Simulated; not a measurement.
## Ta2O5 under strain — ¹⁷O NMR of the central transition

Cell: a COD entry, relaxed with PBE at fixed cell and then changed (z compressed by 3 %, ions relaxed).

```
Ta O
1.0
     3.67700    0.00000    0.00000
     0.00000    6.21700    0.00000
     0.00000    0.00000    7.56018
Ta O
4 10
Cartesian
  1.8385 3.1085 3.7801
  1.8385 3.1085 0.0000
  0.0000 0.0000 3.7801
  0.0000 0.0000 0.0000
  3.6728 4.2139 3.7801
  0.0042 2.0031 3.7801
  0.0042 4.2139 0.0000
  3.6728 2.0031 0.0000
  1.8385 3.1085 5.6701
  1.8385 3.1085 1.8900
  1.8385 0.0000 3.7801
  1.8385 0.0000 0.0000
  0.0000 0.0000 5.6701
  0.0000 0.0000 1.8900
```

Atom numbers follow the list; atoms alike are taken as one site, whose name carries the number of the first.

Computed with an electronic-structure code: DFT, PBE, plane waves and PAW, scalar-relativistic, 420 eV cutoff, Γ-centred 7×4×3 k-points, Fermi–Dirac smearing 0.02 eV.

¹⁷O has I = 5/2 and Q = -25.58 mb (Pyykkö 2018); at 23.5 T its Larmor frequency is ν₀ = 135.7 MHz. Only the quadrupole interaction is simulated: positions count from each site's isotropic chemical shift, and J coupling is left out, as are shift anisotropy and dipolar coupling, which fast spinning averages.

Simulated pattern of one O site (fast magic-angle spinning, Gaussian broadening 0.06 kHz):

```tsv
offset (kHz)	height
-2.330	0
-2.262	1
-2.193	4
-2.124	4
-2.056	4
-1.987	5
-1.918	5
-1.849	5
-1.781	5
-1.712	5
-1.643	5
-1.575	6
-1.506	6
-1.437	28
-1.369	78
-1.300	50
-1.231	40
-1.163	36
-1.094	34
-1.025	32
-0.956	32
-0.888	32
-0.819	32
-0.750	33
-0.682	35
-0.613	38
-0.544	42
-0.476	49
-0.407	68
-0.338	100
-0.269	15
-0.201	0
```

**Question.** Which |C_Q| and η does the pattern imply?

**Answer.** The pattern spans 1.92 kHz before broadening and its centre of gravity is at -0.896 kHz, which fixes P_Q; the places of the horns and steps fix η. That gives P_Q = 4.50 MHz, |C_Q| = 4.50 MHz and η = 0.00, the values that the calculation gives site O11 (2 Ta at 1.84 Å, angle 180°). The other sites have |C_Q| = 4.00, 1.89, 1.39 MHz. The sign of C_Q can't be read from the pattern.

This high-symmetry form of Ta2O5 is unstable when cold, to bending of the straight metal–oxygen–metal chains of this idealised model. The symmetry of the cell holds that distortion back, wholly or in part, and it would change the field gradients, the more the larger the distortion. Without spin–orbit coupling the gradients at and beside Ta can be off by some per cent, at some sites by more. At this changed cell the PBE pressure is 18 GPa.

Run time: the run behind this (14 atoms in its input) needed 11 s of wall time on 4 threads of Arm Neoverse V1, with a peak memory of 0.72 GiB. Launch command: `dft run input.yaml --threads 4 --pin off --max-ram 8192MiB --backend cpu --events-out ev --progress --plain --runs-dir out`. The host was shared, so the time is rough. The program was a development build.
